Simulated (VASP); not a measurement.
# SrTiO3 (Pm-3m) in VASP: a series of runs

The runs below take SrTiO3 through electrostatic potential, with HSE06, PBE.

Program: VASP 6.6.1. These are calculated values, not measurements. Logs are shortened: lines on timing, memory, paths and dates and some standing lists are left out, and cuts for length are marked.

## Step 1: Starting point

It takes space group Pm-3m (No. 221, cubic). The conventional cell has a = 3.903 Å, b = 3.903 Å, c = 3.903 Å, α = 90.00°, β = 90.00°, γ = 90.00°. Sr (site symmetry m-3m) has 12 O at 2.76 Å as nearest neighbours. Around Ti (site symmetry m-3m) lie 6 O at 1.95 Å. O (site symmetry 4/mmm) is surrounded by 2 Ti at 1.95 Å.

The cell was built by a generator and needn't be a form met in nature.

## Step 2: Electrostatic potential, HSE06

POSCAR

```
SrTiO3                                  
1.0
    3.9029101995      0.0000000000      0.0000000000
   -0.0000000000      3.9029101995      0.0000000000
    0.0000000000      0.0000000000      3.9029101995
  Sr              Ti              O             
     1     1     3
Direct
     0.0000000000000000    0.0000000000000000    0.0000000000000000
     0.5000000000000000    0.5000000000000000    0.5000000000000000
     0.5000000000000000    0.5000000000000000    0.0000000000000000
     0.0000000000000000    0.5000000000000000    0.5000000000000000
     0.5000000000000000    0.0000000000000000    0.5000000000000000
```

INCAR.step1

```
PREC = Accurate ; ENCUT = 520
EDIFF = 1E-5 ; ISMEAR = 0
SIGMA = 0.02 ; LREAL = False
LASPH = True ; NELM = 100
ALGO = Normal ; ISIF = 2
LWAVE = True ; GGA = PE
```

INCAR.step2

```
PREC = Accurate ; ENCUT = 520
EDIFF = 1E-6 ; ISMEAR = 0
SIGMA = 0.02 ; LREAL = False
LASPH = True ; NELM = 100
ALGO = Normal ; ISIF = 2
LWAVE = False ; LCHARG = True
GGA = PE ; LHFCALC = True
HFSCREEN = 0.2 ; PRECFOCK = Fast
LVHAR = True ; ISTART = 1
```

KPOINTS

```
regular mesh
0
Gamma
  6 6 6
```

Potentials or basis: VASP PAW PBE potentials, release 64 (Sr_sv, Ti_sv, O).

Launch:

```console
cat potpaw_PBE.64/Sr_sv/POTCAR potpaw_PBE.64/Ti_sv/POTCAR potpaw_PBE.64/O/POTCAR > POTCAR
cp INCAR.step1 INCAR
mpirun -np 1 vasp_std > vasp.out
cp INCAR.step2 INCAR
mpirun -np 1 vasp_std > vasp.out
```

OUTCAR:

```text
PREC = Accurate
   ENCUT = 520
   EDIFF = 1E-6
   ISMEAR = 0
   LREAL = False
   LASPH = True
   NELM = 100
   ISIF = 2
   GGA = PE
   LHFCALC = True
   HFSCREEN = 0.2
   PRECFOCK = Fast
   ISTART = 1

 ion  position               nearest neighbor table
   1  0.000  0.000  0.000-   3 2.76   4 2.76   5 2.76   4 2.76   5 2.76   3 2.76   4 2.76   4 2.76
                             3 2.76   5 2.76   5 2.76   3 2.76   2 3.38   2 3.38   2 3.38   2 3.38
   2  0.500  0.500  0.500-   3 1.95   4 1.95   5 1.95   3 1.95   5 1.95   4 1.95   1 3.38   1 3.38
                             1 3.38   1 3.38   1 3.38   1 3.38   1 3.38   1 3.38
   3  0.500  0.500  0.000-   2 1.95   2 1.95   1 2.76   1 2.76   1 2.76   1 2.76
   4  0.000  0.500  0.500-   2 1.95   2 1.95   1 2.76   1 2.76   1 2.76   1 2.76
   5  0.500  0.000  0.500-   2 1.95   2 1.95   1 2.76   1 2.76   1 2.76   1 2.76

  LATTYP: Found a simple cubic cell.
 ALAT       =     3.9029101995

  Lattice vectors:

 A1 = (   3.9029101995,   0.0000000000,   0.0000000000)
 A2 = (   0.0000000000,   3.9029101995,   0.0000000000)
 A3 = (   0.0000000000,   0.0000000000,   3.9029101995)

Analysis of symmetry for initial positions (statically):
=====================================================================
 Subroutine PRICEL returns:
 Original cell was already a primitive cell.

 Routine SETGRP: Setting up the symmetry group for a
 simple cubic supercell.

 Subroutine GETGRP returns: Found 48 space group operations
 (whereof 48 operations were pure point group operations)
 out of a pool of 48 trial point group operations.

The static configuration has the point symmetry O_h .

Analysis of symmetry for dynamics (positions and initial velocities):
=====================================================================
 Subroutine PRICEL returns:
 Original cell was already a primitive cell.

 Routine SETGRP: Setting up the symmetry group for a
 simple cubic supercell.

 Subroutine GETGRP returns: Found 48 space group operations
 (whereof 48 operations were pure point group operations)
 out of a pool of 48 trial point group operations.

The dynamic configuration has the point symmetry O_h .

 Subroutine INISYM returns: Found 48 space group operations
 (whereof 48 operations are pure point group operations),
 and found     1 'primitive' translations

----------------------------------------------------------------------------------------

                                     Primitive cell

  volume of cell :      59.4519

  direct lattice vectors                    reciprocal lattice vectors
     3.902910199  0.000000000  0.000000000     0.256219064  0.000000000  0.000000000
     0.000000000  3.902910199  0.000000000     0.000000000  0.256219064  0.000000000
     0.000000000  0.000000000  3.902910199     0.000000000  0.000000000  0.256219064

  length of vectors
     3.902910199  3.902910199  3.902910199     0.256219064  0.256219064  0.256219064

  position of ions in fractional coordinates (direct lattice)
     0.000000000  0.000000000  0.000000000
     0.500000000  0.500000000  0.500000000
     0.500000000  0.500000000  0.000000000
     0.000000000  0.500000000  0.500000000
     0.500000000  0.000000000  0.500000000

  ion indices of the primitive-cell ions
   primitive index   ion index
                 1           1
                 2           2
                 3           3
                 4           4
                 5           5

----------------------------------------------------------------------------------------

 KPOINTS: regular mesh

Automatic generation of k-mesh.
 Grid dimensions read from file:
 generate k-points for:    6    6    6

 Generating k-lattice:

  Cartesian coordinates                     Fractional coordinates (reciprocal lattice)
     0.042703177  0.000000000  0.000000000     0.166666667  0.000000000  0.000000000
     0.000000000  0.042703177  0.000000000     0.000000000  0.166666667  0.000000000
     0.000000000  0.000000000  0.042703177     0.000000000  0.000000000  0.166666667

  Length of vectors
     0.042703177  0.042703177  0.042703177

  Shift w.r.t. Gamma in fractional coordinates (k-lattice)
     0.000000000  0.000000000  0.000000000

 Subroutine IBZKPT returns following result:
 ===========================================

 Found     20 irreducible k-points:

 Following reciprocal coordinates:
            Coordinates               Weight
  0.000000  0.000000  0.000000      1.000000
  0.166667  0.000000  0.000000      6.000000
  0.333333  0.000000  0.000000      6.000000
  0.500000  0.000000  0.000000      3.000000
  0.166667  0.166667  0.000000     12.000000
  0.333333  0.166667  0.000000     24.000000
[... 12 lines left out ...]
  0.500000  0.500000  0.333333      6.000000
  0.500000  0.500000  0.500000      1.000000
   k-points           NKPTS =     20   k-points in BZ     NKDIM =    216   number of bands    NBANDS=     24
   number of dos      NEDOS =    301   number of ions     NIONS =      5
   total plane-waves  NPLWV =  27000
   dimension x,y,z NGX =    30 NGY =   30 NGZ =   30
   dimension x,y,z NGXF=    60 NGYF=   60 NGZF=   60
   ions per type =               1   1   3
   NGX,Y,Z   is equivalent  to a cutoff of  12.78, 12.78, 12.78 a.u.
   NGXF,Y,Z  is equivalent  to a cutoff of  25.56, 25.56, 25.56 a.u.
 SYSTEM =  unknown system
   PREC   = accura    normal or accurate (medium, high low for compatibility)
   ISTART =      1    job   : 0-new  1-cont  2-samecut
   ICHARG =      0    charge: 1-file 2-atom 10-const
   ISPIN  =      1    spin polarized calculation?
   LNONCOLLINEAR =      F non collinear calculations
   LSORBIT =      F    spin-orbit coupling
   LASPH  =      T    aspherical Exc in radial PAW
   ENCUT  =  520.0 eV  38.22 Ry    6.18 a.u.   7.26  7.26  7.26*2*pi/ulx,y,z
   NELM   =    100;   NELMIN=  2; NELMDL=  0     # of ELM steps
   EDIFF  = 0.1E-05   stopping-criterion for ELM
   LREAL  =      F    real-space projection
   EDIFFG = 0.1E-04   stopping-criterion for IOM
   NSW    =      0    number of steps for IOM
   IBRION =     -1    ionic relax: 0-MD 1-quasi-New 2-CG
   NFREE  =      0    steps in history (QN), initial steepest desc. (CG)
   ISIF   =      2    stress and relaxation
   ISYM   =      3    0-nonsym 1-usesym 2-fastsym
   POTIM  = 0.5000    time-step for ionic-motion
   TEBEG  =    0.0;   TEEND  =   0.0 temperature during run
   PSTRESS=    0.0 pullay stress
   NELECT =      40.0000    total number of electrons
   NUPDOWN=      -1.0000    fix difference up-down
   EMIN   =  10.00;   EMAX   =-10.00  energy-range for DOS
   EFERMI =   0.00;   METHOD = LEGACY
   ISMEAR =     0;   SIGMA  =   0.02  broadening in eV -4-tet -1-fermi 0-gaus
   EFERMI_NEDOS =   21; number of points for ismear=-14 and -15
   IALGO  =     38    algorithm
   IMIX   =      1    mixing-type and parameters
     AMIX     =   0.40;   BMIX     =  1.00
     AMIX_MAG =   1.60;   BMIX_MAG =  1.00
  volume/ion in A,a.u.               =      11.89        80.24
  Fermi-wavevector in a.u.,A,eV,Ry     =   1.434519  2.710848 27.998673  2.057844
  Thomas-Fermi vector in A             =   2.553918
   LORBIT       =      0    0 simple, 1 ext, 2 COOP (PROOUT), +10 PAW based schemes
   GGA     = PE    functional components
   LHFCALC =     T    Hartree Fock is set to
   PRECFOCK=fast      Normal, Fast or Accurate (Low or Medium for compatibility)
   ENCUT4O =  -1.0   cutoff for four orbital integrals eV
   NKREDX  =     1    reduce k-point grid by
   NKREDY  =     1    reduce k-point grid by
   NKREDZ  =     1    reduce k-point grid by
   AEXX    =    0.2500 exact exchange contribution
   HFSCREEN=    0.2000 screening length (either q_TF or 0.3 A-1)
   HFSCREENC=   0.2000 screening length for correlation (either q_TF or 0.3 A-1)
   ENCUTFOCK=  -1.0 apply spherical cutoff to Coloumb kernel
   IVDW    =     0    specifies the selected vdW correction
   LEPSILON=     F    determine dielectric tensor
   LRPA    =     F    only Hartree local field effects (RPA)
 non-spin polarized calculation
 Gauss-broadening in eV      SIGMA  =   0.02
  energy-cutoff  :      520.00
  volume of cell :       59.45
 maximum number of plane-waves:      1628
 NGX is ok and might be reduce to    30
  NGX = 16; NGY = 16; NGZ = 16

 number of electron      40.0000006 magnetization

 Free energy of the ion-electron system (eV)
  ---------------------------------------------------
  ext. energy  EPLUGINS =         0.00000000
  ---------------------------------------------------
  free energy    TOTEN  =       -48.72426257 eV

  energy without entropy =      -48.72426257  energy(sigma->0) =      -48.72426257

 E-fermi :   3.2480     XC(G=0):  -9.2467

 val. band max:        3.1412470728   @ k =   0.5000   0.5000   0.5000
 cond. band min:       6.4724941819   @ k =   0.0000   0.0000   0.0000
 fundamental gap:      3.3312471091
 Fermi energy:         3.2480222618

 k-point     1 :       0.0000    0.0000    0.0000
  band No.  band energies     occupation
      1     -57.6755      2.00000
      2     -32.2595      2.00000
      3     -32.2595      2.00000
      4     -32.2595      2.00000
      5     -31.5379      2.00000
      6     -15.9875      2.00000
[... 16 lines left out ...]
     23       6.4725      0.00000
     24       8.8934      0.00000

 k-point     2 :       0.1667    0.0000    0.0000
  band No.  band energies     occupation
      1     -57.6752      2.00000
      2     -32.2829      2.00000
      3     -32.2583      2.00000
      4     -32.2583      2.00000
      5     -31.5264      2.00000
      6     -15.9770      2.00000
[... 16 lines left out ...]
     23       7.0690      0.00000
     24       8.9006      0.00000
[... 457 lines left out ...]
     23       9.3601      0.00000
     24      11.9063      0.00000

 k-point    20 :       0.5000    0.5000    0.5000
  band No.  band energies     occupation
      1     -57.6712      2.00000
      2     -32.3239      2.00000
      3     -32.3239      2.00000
      4     -32.3239      2.00000
      5     -31.4703      2.00000
      6     -14.5326      2.00000
[... 16 lines left out ...]
     23       9.4198      0.00000
     24      11.8204      0.00000

------------------------ aborting loop because EDIFF is reached ----------------------------------------

  FORCE on cell =-STRESS in cart. coord.  units (eV):
  Direction    XX          YY          ZZ          XY          YZ          ZX
  --------------------------------------------------------------------------------------
  -------------------------------------------------------------------------------------
  Total       -0.2210489     -0.2210489     -0.2210489      0.0000000      0.0000000      0.0000000
  in kB       -5.9570782     -5.9570782     -5.9570782      0.0000000      0.0000000      0.0000000
  external PRESSURE =      -5.9570782 kB  Pullay stress =       0.0000000 kB

 VOLUME and BASIS-vectors are now :
 -----------------------------------------------------------------------------
  energy-cutoff  :      520.00
  volume of cell :       59.45
      direct lattice vectors                 reciprocal lattice vectors
     3.902910199  0.000000000  0.000000000     0.256219064  0.000000000  0.000000000
     0.000000000  3.902910199  0.000000000     0.000000000  0.256219064  0.000000000
     0.000000000  0.000000000  3.902910199     0.000000000  0.000000000  0.256219064

 POSITION                                       TOTAL-FORCE (eV/Angst)
 -----------------------------------------------------------------------------------
      0.00000      0.00000      0.00000         0.000000      0.000000      0.000000
      1.95146      1.95146      1.95146         0.000000      0.000000      0.000000
      1.95146      1.95146      0.00000         0.000000      0.000000      0.000000
      0.00000      1.95146      1.95146         0.000000      0.000000      0.000000
      1.95146      0.00000      1.95146         0.000000      0.000000      0.000000
 -----------------------------------------------------------------------------------
    total drift:                                0.000000     -0.000001     -0.000001

  FREE ENERGIE OF THE ION-ELECTRON SYSTEM (eV)
  ---------------------------------------------------
  free  energy   TOTEN  =       -48.7242625738 eV

  energy  without entropy=      -48.7242625738  energy(sigma->0) =      -48.72426257
```

Run time: 48 min. Hardware: 1 thread of Intel Xeon Platinum 8559C (Emerald Rapids), shared host; peak memory 0.31 GiB.

Results:

```
Free energy            : -48.7243 eV
Pressure               : -0.6 GPa
Band gap on the k mesh : 3.33 eV, indirect (least direct gap 3.71 eV)
```

Caveat: the PAW data sets were made with another functional, which shifts forces and pressure a little. A k mesh can miss the band edges.

## Step 3: Electrostatic potential, PBE, non-collinear spin, zero start, spin-orbit coupling

INCAR

```
PREC = Accurate ; ENCUT = 520
EDIFF = 1E-6 ; ISMEAR = 0
SIGMA = 0.02 ; LREAL = False
LASPH = True ; NELM = 100
ALGO = Normal ; ISIF = 2
LWAVE = False ; LCHARG = True
LNONCOLLINEAR = True ; MAGMOM = 0 0 0 0 0 0 0 0 0 0 0 0 0 0 0
LORBIT = 11 ; LSORBIT = True
GGA_COMPAT = False ; LMAXMIX = 4
GGA = PE ; LVHAR = True
```

KPOINTS

```
regular mesh
0
Gamma
  8 8 8
```

POSCAR is that of step 2.

Potentials or basis: VASP PAW PBE potentials, release 64 (Sr_sv, Ti_sv, O).

Launch:

```console
cat potpaw_PBE.64/Sr_sv/POTCAR potpaw_PBE.64/Ti_sv/POTCAR potpaw_PBE.64/O/POTCAR > POTCAR
mpirun -np 1 vasp_ncl > vasp.out
```

Run time: 3 min. Hardware: 1 thread of Intel Xeon Platinum 8559C (Emerald Rapids), shared host; peak memory 0.37 GiB.

Results (log left out):

| Property | Result |
| --- | --- |
| Free energy | -40.1653 eV |
| Pressure | 5.3 GPa |
| Net moment | 0.00 μB per cell |
| Valence electrons inside the program's atomic spheres | Sr 8.02; Ti 10.32; O 5.06 |

Moments on the atoms (μB; x, y, z):
```
Sr  0.00 0.00 0.00
Ti  0.00 0.00 0.00
O   0.00 0.00 0.00
O   0.00 0.00 0.00
O   0.00 0.00 0.00
```

## Step 4: Electrostatic potential, PBE

INCAR

```
PREC = Accurate ; ENCUT = 520
EDIFF = 1E-6 ; ISMEAR = 0
SIGMA = 0.02 ; LREAL = False
LASPH = True ; NELM = 100
ALGO = Normal ; ISIF = 2
LWAVE = False ; LCHARG = True
GGA = PE ; LVHAR = True
```

KPOINTS is that of step 3.

POSCAR is that of step 3.

Launch:

```console
cat potpaw_PBE.64/Sr_sv/POTCAR potpaw_PBE.64/Ti_sv/POTCAR potpaw_PBE.64/O/POTCAR > POTCAR
mpirun -np 1 vasp_std > vasp.out
```

Wall time 33 s (1 thread of Intel Xeon Platinum 8559C (Emerald Rapids), shared host); peak memory 0.19 GiB.

It converged, with:

```
Free energy            : -40.0735 eV
Pressure               : 5.2 GPa
Band gap on the k mesh : 1.86 eV, indirect (least direct gap 2.21 eV)
```

Levels at points of the mesh, in eV from the valence-band top:
```
           k point  band 16  band 17  band 18  band 19  band 20  band 21  band 22  band 23  band 24
(0.00, 0.00, 0.00)    -1.17    -1.17    -0.35    -0.35    -0.35     1.86     1.86     1.86     4.32
(0.50, 0.00, 0.00)    -2.36    -2.36    -1.99    -0.73    -0.73     2.03     3.79     3.79     4.33
(0.50, 0.50, 0.00)    -2.86    -1.72    -1.57    -1.57    -0.09     3.80     3.80     4.25     5.30
(0.50, 0.50, 0.50)    -3.74    -3.74     0.00     0.00     0.00     4.47     4.47     4.47     6.95
```

## Step 5: The runs side by side

```csv
level,spin,k mesh,grid for exact exchange (PRECFOCK),screening parameter,gap on the mesh (eV),pressure (GPa)
HSE06,off,6 × 6 × 6,Fast,0.2 1/A,3.33,-0.6
PBE,"non-collinear, zero start, SOC",8 × 8 × 8,-,-,-,5.3
PBE,off,8 × 8 × 8,-,-,1.86,5.2
```

Alike in all rows: task electrostatic potential; potentials or basis VASP PAW PBE potentials, release 64 (Sr_sv, Ti_sv, O); cell as given; cutoff (eV) 520; smearing gaussian 0.02 eV.

The pressure there spans -0.6 GPa (HSE06) to 5.3 GPa (PBE); a positive pressure means that this level wants a larger cell, a negative one a smaller.

Caveats: the PAW data sets were made with another functional, which shifts forces and pressure a little (some runs).

Absolute energies hang on the potentials; compare differences alone.
